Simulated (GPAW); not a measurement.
# MnRh in GPAW: convergence with plane-wave cutoff (eV)

Input of the first run (plane-wave cutoff (eV) 200); the others differ in this setting and in those tied to it:

run.py

```python
from ase import Atoms
from ase.dft.bandgap import bandgap
from ase.io import write
from ase.units import GPa
from gpaw import GPAW, PW

atoms = Atoms(['Mn', 'Rh'],
              cell=[[0.0, 2.25207231, 2.25207231],
                    [2.25207231, 0.0, 2.25207231],
                    [2.25207231, 2.25207231, 0.0]],
              scaled_positions=[[0.0, 0.0, 0.0],
                                [0.75, 0.75, 0.75]],
              pbc=True)
atoms.set_initial_magnetic_moments([4.0, 0.6])

calc = GPAW(mode=PW(200),
            xc='PBE',
            kpts={'size': (8, 8, 8), 'gamma': True},
            occupations={'name': 'fermi-dirac', 'width': 0.05},
            nbands=28,
            convergence={'density': 1e-05, 'energy': 1e-05},
            maxiter=100,
            txt='gpaw.txt')
atoms.calc = calc
energy = atoms.get_potential_energy()
forces = atoms.get_forces()
stress = atoms.get_stress()
calc.write('gs.gpw')
write('result.traj', atoms)
print(f'Energy: {energy:.6f} eV')
print('Forces (eV/A):')
print(forces.round(4))
print('Stress (GPa):', (stress / GPa).round(3))
print('Moments:', calc.get_magnetic_moments().round(3))
print('Fermi level:', round(calc.get_fermi_level(), 4), 'eV')
print(f'Gap: {bandgap(calc)[0]:.4f} eV, direct: {bandgap(calc, direct=True)[0]:.4f} eV')
```

Potentials or basis: GPAW PAW data sets (gpaw-data 1.2.1), pw.

Launch:

```sh
$ OMP_NUM_THREADS=1 python run.py
```

The cell was built by a generator and needn't be a form met in nature.

Hardware: 1 thread of Arm Neoverse V1, on a shared host.

Question: The values tried are 200, 250, 300, 350, 400, 500, 600, 800, 1000, loosest first. From which on does the energy stay within 1 meV/atom of the tightest run that finished?

Answer: From 600 on.

```tsv
plane-wave cutoff (eV)	energy less the tightest run, at zero smearing (meV/atom)	pressure (GPa)	SCF cycles	CPU time (s)	peak memory (GiB)
200	823.67	141.79	14	15	0.13
250	390.73	162.61	14	16	0.13
300	194.12	164.35	14	20	0.14
350	80.30	166.73	14	21	0.14
400	26.80	169.17	14	24	0.14
500	1.94	171.22	14	41	0.16
600	0.35	171.42	14	44	0.17
800	0.06	171.43	14	65	0.19
1000	0.00	171.44	14	81	0.22
```

Against the tightest run, the pressure stays within 0.1 GPa from 600 on. The tightest run that finished is the yardstick and may itself not be fully converged.

Caveat, for the tightest run too: the starting moments collapsed, and a magnetic state may lie lower; the pressure on the cell as given is tens of GPa.
